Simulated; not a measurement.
A crystal relaxed with r2SCAN has space group Fm-3m (No. 225) and a = 8.836 Å.

| atom | site | x | y | z |
| --- | --- | --- | --- | --- |
| Xx | 8c | 0.2500 | 0.7500 | 0.7500 |
| Xx | 4b | 0.5000 | 0.0000 | 0.0000 |
| Sb | 4a | 0.0000 | 0.0000 | 0.0000 |

The r2SCAN gap is indirect, 1.05 eV (X to Γ), below the direct gap of 1.21 eV at Γ. With HSE06 the valence top lies at X and the conduction bottom at Γ, 1.11 eV higher; the smallest vertical gap, at Γ, is 1.26 eV. Meshes: r2SCAN 6×6×6, HSE06 4×4×4. r2SCAN's ε∞ is 6.0 in all directions.

Q: Which element is Xx?
A. Li
B. K
C. Cs
D. Rb

A: D. Xx is Rb: Rb3Sb, BiF3 type. Rb has 4 Rb at 3.83 Å and 4 Sb at 3.83 Å; Rb has 8 Rb at 3.83 Å and 6 Sb at 4.42 Å; Sb has 14 Rb at 3.83–4.42 Å.

No spin polarisation. The prototype was imposed, so other structures may be more stable.

Spin-orbit coupling is left out, which matters wherever the heavy atoms make up the band edges.

The meshes of the hybrids are coarse, so their gaps aren't converged to the digits shown.

Time and hardware: 8 timed runs behind this (inputs of 4 atoms) needed 2.7 s to 2.8 min of wall time each (median 11 s), on 2 threads of Arm Neoverse V1. The hosts were shared with other jobs. The program was a development build.
